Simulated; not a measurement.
# Trial structures of MgCd3O: starts and ends

Theory: DFT PBE, scalar-relativistic, plane waves, PAW. All cells share a 420 eV cutoff and Γ-centred k meshes spaced at most about 0.3 Å⁻¹ (about 0.25 or finer for metals, 2π included). No spin polarisation in the final relaxations.

Each guess was relaxed in cell and atoms at zero pressure, within the symmetry of its start. All energies are static (0 K, no zero-point motion). Coordination counts Cd or Mg atoms around O (for each partner element, those within 1.25 times its shortest distance or 1.15 times the sum of covalent radii, where it is the nearest in units of that sum or under 1.3; the shortest distance is added where it exceeds 1.18 times the sum of covalent radii).

| guess | made from | start group | V start (Å³/atom) | end group | V end (Å³/atom) | coordination at the end | gap on mesh (eV) | E over the lowest end (meV/atom) |
| --- | --- | --- | --- | --- | --- | --- | --- | --- |
| 1 | KMnF3 type | Pm-3m | 17.2 | Pm-3m (antiperovskite) | 20.8 | O 6 | 0 | 83 |
| 2 | NdBPt3 type | P4mm | 18.6 | P4mm | 20.5 | O 5 | 0 | 0 |
| 3 | CsVCl3 type | P6_3/mmc | 18.1 | P6_3/mmc | 22.7 | O 6 from 2.9 Å | 0 | 455 |
| 4 | random cell | P4mm | 20.4 | ? | ? | ? | ? | ? |

Guess 4 as it starts:

```
Mg Cd O
1.0
     4.48772    0.00000    0.00000
     0.00000    4.48772    0.00000
     0.00000    0.00000    5.06196
Mg Cd O
1 3 1
Cartesian
  2.2439 2.2439 2.9382
  2.2439 0.0000 0.2161
  0.0000 2.2439 0.2161
  2.2439 2.2439 0.6397
  0.0000 0.0000 4.9332
```

Question: Fill in the missing row: what does this guess relax into, and where does it rank?

Answer: It ends in space group P4mm (No. 99), with a = 4.101 Å, c = 7.607 Å, 25.6 Å³/atom and no gap. It lies 160 meV/atom over the lowest end, above guess 1 and below guess 3. Counting Cd or Mg atoms around O, this end has O 4 and the lowest (guess 2) has O 5.

```cif
data_structure
_symmetry_space_group_name_H-M 'P4mm'
_symmetry_Int_Tables_number 99
_cell_length_a 4.1010
_cell_length_b 4.1010
_cell_length_c 7.6069
_cell_angle_alpha 90.000
_cell_angle_beta 90.000
_cell_angle_gamma 90.000
_cell_volume 127.93
loop_
_atom_site_label
_atom_site_type_symbol
_atom_site_symmetry_multiplicity
_atom_site_Wyckoff_symbol
_atom_site_fract_x
_atom_site_fract_y
_atom_site_fract_z
_atom_site_occupancy
Mg1 Mg 1 b 0.50000 0.50000 0.62274 1
Cd1 Cd 2 c 0.50000 0.00000 0.90901 1
Cd2 Cd 1 b 0.50000 0.50000 0.25627 1
O1 O 1 a 0.00000 0.00000 0.06972 1
```

Formation energies are uncorrected and refer to the elements' standard structures at the same level (O₂ as a molecule).

Question: Is the lowest end bound against the elements?

Answer: Yes: its formation energy is −0.19 eV/atom. Whether it is stable depends on the other phases of the system, which aren't compared here.

Cells relaxed within their symmetry can be saddle points. A lower structure may well exist outside this small set. Some structure types and database cells were kept out of the candidates from the start, so a known form may be missing.

Time and hardware: 4 of the runs behind this (PBE cell relaxation; inputs of 5 to 10 atoms) needed 51 s to 7 min of wall time each, on one thread of Intel Xeon at 2.5 GHz (Skylake/Cascade Lake). Launch command: `dft run input.yaml --threads 1 --pin off --max-ram 2560MiB --backend cpu --events-out ev --progress --plain --runs-dir out`. The hosts were shared with other jobs. The program was a development build.
